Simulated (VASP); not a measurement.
# BN: relaxed cell and band gap, by functional

BN, F-43m (no. 216), 2 atoms in the cell.

| Functional | Volume (Å³/atom) | Change from the starting volume (fraction) | Gap, path and mesh (eV) | Time (s) |
|---|---|---|---|---|
| TPSS | 5.95 | -0.001 | 4.45 | 130 |
| revTPSS | 5.93 | -0.005 | 4.31 | 146 |
| M06-L | 5.82 | -0.023 | 4.75 | 212 |
| MS0 | 5.87 | -0.014 | 5.24 | 100 |
| MS2 | 5.86 | -0.017 | 4.94 | 111 |

## Input of the first row

INCAR.step1:
```
ALGO = Normal ; EDIFF = 1E-5
ENCUT = 600 ; GGA = PE
GGA_COMPAT = F ; ISIF = 2
ISMEAR = 0 ; KPAR = 2
LASPH = T ; LCHARG = F
LREAL = F ; LWAVE = T
NELM = 150 ; PREC = Accurate
SIGMA = 0.02
```

INCAR.step2:
```
ALGO = Normal ; EDIFF = 1E-7
EDIFFG = -0.005 ; ENCUT = 600
GGA_COMPAT = F ; IBRION = 2
ISIF = 3 ; ISMEAR = 0
ISTART = 1 ; KPAR = 2
LASPH = T ; LCHARG = F
LMIXTAU = T ; LREAL = F
LWAVE = F ; METAGGA = TPSS
NELM = 150 ; NSW = 60
PREC = Accurate ; SIGMA = 0.02
```

INCAR.step3, as INCAR.step2 but for:
```
- ISTART = 1
- NSW = 60
+ NSW = 40
```

INCAR.step4, as INCAR.step3 but for:
```
- EDIFFG = -0.005
- IBRION = 2
- ISIF = 3
- NSW = 40
+ ISIF = 2
+ NBANDS = 11
```

KPOINTS:
```
k-points
0
Gamma
  10 10 10
```

KPOINTS_OPT:
```
path GXWKGLUWLK,UX
8
line-mode
reciprocal
 0.0000000000  0.0000000000  0.0000000000  G
 0.5000000000  0.0000000000  0.5000000000  X

 0.5000000000  0.0000000000  0.5000000000  X
 0.5000000000  0.2500000000  0.7500000000  W

 0.5000000000  0.2500000000  0.7500000000  W
 0.3750000000  0.3750000000  0.7500000000  K

 0.3750000000  0.3750000000  0.7500000000  K
 0.0000000000  0.0000000000  0.0000000000  G

 0.0000000000  0.0000000000  0.0000000000  G
 0.5000000000  0.5000000000  0.5000000000  L

 0.5000000000  0.5000000000  0.5000000000  L
 0.6250000000  0.2500000000  0.6250000000  U

 0.6250000000  0.2500000000  0.6250000000  U
 0.5000000000  0.2500000000  0.7500000000  W

 0.5000000000  0.2500000000  0.7500000000  W
 0.5000000000  0.5000000000  0.5000000000  L

 0.5000000000  0.5000000000  0.5000000000  L
 0.3750000000  0.3750000000  0.7500000000  K

 0.6250000000  0.2500000000  0.6250000000  U
 0.5000000000  0.0000000000  0.5000000000  X
```

POSCAR.step1:
```
BN
1.0
    0.0000000000      1.8130010000      1.8130010000
    1.8130010000      0.0000000000      1.8130010000
    1.8130010000      1.8130010000      0.0000000000
N B
1 1
Direct
    0.2500000000      0.2500000000      0.2500000000
    0.0000000000      0.0000000000      0.0000000000
```

Commands (each step's output is kept before the next begins):
```
cat potpaw_PBE.64/N/POTCAR potpaw_PBE.64/B/POTCAR > POTCAR
cp INCAR.step1 INCAR
cp POSCAR.step1 POSCAR
mpirun -np 2 vasp_std > vasp.out
cp INCAR.step2 INCAR
mpirun -np 2 vasp_std > vasp.out
cp CONTCAR POSCAR
rm WAVECAR CHG
cp INCAR.step3 INCAR
mpirun -np 2 vasp_std > vasp.out
cp CONTCAR POSCAR
rm WAVECAR CHG
cp INCAR.step4 INCAR
mpirun -np 2 vasp_std > vasp.out
```

Changes of the last row against the first:
```
(steps 2 and 3 and 4)
- METAGGA = TPSS
+ METAGGA = MS2
```

VASP 6.6.1 took 130 s on 2 cores (Intel Xeon Platinum 8259CL @ 2.50GHz (Skylake/Cascade Lake)), a shared host.
